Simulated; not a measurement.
The calculation used an electronic-structure code, DFT PBE, scalar-relativistic, plane waves, PAW. Settings: cutoff 420 eV, Γ-centred meshes spaced at most about 0.3 Å⁻¹, and about 0.25 Å⁻¹ or finer for metals (2π included), Gaussian smearing. No spin polarisation in the final relaxations.

All energies are static (0 K, no zero-point motion). All come from trial cells, and lower structures may exist.

Question: These unrelaxed guesses for Si3AsF are each relaxed within their symmetry. Order them by the energy at which they end, lowest first.
1.

```
Si As F
1.0
     2.79961    1.61635    3.19882
    -2.79961    1.61635    3.19882
     0.00000   -3.23271    3.19882
Si As F
3 1 1
Direct
  0.50000 0.75143 0.24857
  0.24857 0.50000 0.75143
  0.75143 0.24857 0.50000
  0.00000 0.00000 0.00000
  0.50000 0.50000 0.50000
```

2.

```
Si As F
1.0
     4.19233    0.00000    0.00000
    -2.09616    3.63066    0.00000
     0.00000    0.00000    5.37871
Si As F
3 1 1
Direct
  0.50000 0.00000 0.00000
  0.00000 0.50000 0.00000
  0.50000 0.50000 0.00000
  0.00000 0.00000 0.00000
  0.00000 0.00000 0.50000
```

3.

```
Si As F
1.0
     2.87966    1.66257    2.73420
    -2.87966    1.66257    2.73420
     0.00000   -3.32514    2.73420
Si As F
3 1 1
Direct
  0.42225 0.42225 0.81599
  0.42225 0.81599 0.42225
  0.81599 0.42225 0.42225
  0.97480 0.97480 0.97480
  0.48871 0.48871 0.48871
```

4.

```
Si As F
1.0
     4.19299    0.00000    0.00000
     0.00000    4.19299    0.00000
     0.00000    0.00000    4.19299
Si As F
3 1 1
Direct
  0.00000 0.50000 0.50000
  0.50000 0.00000 0.50000
  0.50000 0.50000 0.00000
  0.00000 0.00000 0.00000
  0.50000 0.50000 0.50000
```

Answer: 1 (ends in R32, 0 meV/atom), 3 (ends in R3m, 67 meV/atom), 2 (ends in P6/mmm, 229 meV/atom), 4 (ends in Pm-3m, antiperovskite type, 0.46 eV/atom). Even the lowest end lies +0.06 eV/atom against the elements.

No dispersion correction is applied, so the spacing and binding between layers, chains or molecules are poorly described (R3m), and this can change margins and order among such cells. Cells relaxed within their symmetry can be saddle points. Some types were kept out of the candidates beforehand, so the set may lack a known form.

Cost: 4 of the runs behind this (PBE cell relaxation; inputs of 5 atoms) took 13 s to 6.2 min of wall time each, on one thread of Intel Xeon at 2.7 GHz. Launch command: `dft run input.yaml --threads 1 --pin off --max-ram 2560MiB --backend cpu --events-out ev --progress --plain --runs-dir out`. The hosts were shared, and the program was a development build.
